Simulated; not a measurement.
## BiS3: from a trial structure to a relaxed crystal

Computed with an electronic-structure code, DFT PBE, scalar-relativistic, plane waves, PAW. Cutoff 420 eV, Γ-centred k mesh, Gaussian smearing, no spin polarisation in the final step.

The start puts BiS3 on the anti-Na3As structure type (P6_3/mmc, No. 194), with Bi in place of As, S in place of Na, at a guessed volume.

```
CELL_PARAMETERS angstrom
5.23696 0.00000 0.00000
-2.61848 4.53534 0.00000
0.00000 0.00000 9.14909
ATOMIC_POSITIONS crystal
Bi 0.33333 0.66667 0.25000
Bi 0.66667 0.33333 0.75000
S 0.00000 0.00000 0.25000
S 0.00000 0.00000 0.75000
S 0.33333 0.66667 0.58330
S 0.66667 0.33333 0.08330
S 0.33333 0.66667 0.91670
S 0.66667 0.33333 0.41670
```

Cell and atoms relax at zero pressure; the relaxation can't lower the symmetry of the start. After a coarse first stage the cell is made exact in the group found at 0.06 Å.

Energies over the elements count from the elements' standard structures at the same level, with no empirical corrections.

(1) Describe the relaxed structure.

(2) What are its volume, energy, density and gap?

Answers

(1) It keeps P6_3/mmc (No. 194), but not the shape of the type it started on. Conventional cell: a = 4.609 Å, c = 11.571 Å. Around Bi lie 3 S at 2.66 Å and 2 S at 2.88 Å; around S on Wyckoff site b (2 atoms of the primitive cell) lie 3 Bi at 2.66 Å; around S on Wyckoff site f (4 atoms of the primitive cell) lie 3 S at 2.66 Å and 1 Bi at 2.88 Å.

```
Bi S
1.0
     4.60900    0.00000    0.00000
    -2.30450    3.99151    0.00000
     0.00000    0.00000   11.57095
Bi S
2 6
Direct
  0.33333 0.66667 0.25000
  0.66667 0.33333 0.75000
  0.00000 0.00000 0.25000
  0.00000 0.00000 0.75000
  0.33333 0.66667 0.49908
  0.66667 0.33333 0.99908
  0.33333 0.66667 0.00092
  0.66667 0.33333 0.50092
```

(2) The volume per atom is 26.61 Å³ and the density is 4.76 g/cm³. The energy over the elements is 0.29 eV/atom and the gap on the 12×12×4 mesh is 0 eV (a metal).

The final run used a 12×12×4 mesh on its 8-atom cell and 0.10 eV smearing. For metals, differences of a few meV/atom aren't resolved. Spin–orbit coupling is left out. Symmetry constrained the relaxation, so the result can be a saddle point.

Cost: 3 runs of about 5.1 core-minutes in all, on Arm Neoverse V1 (shared hosts).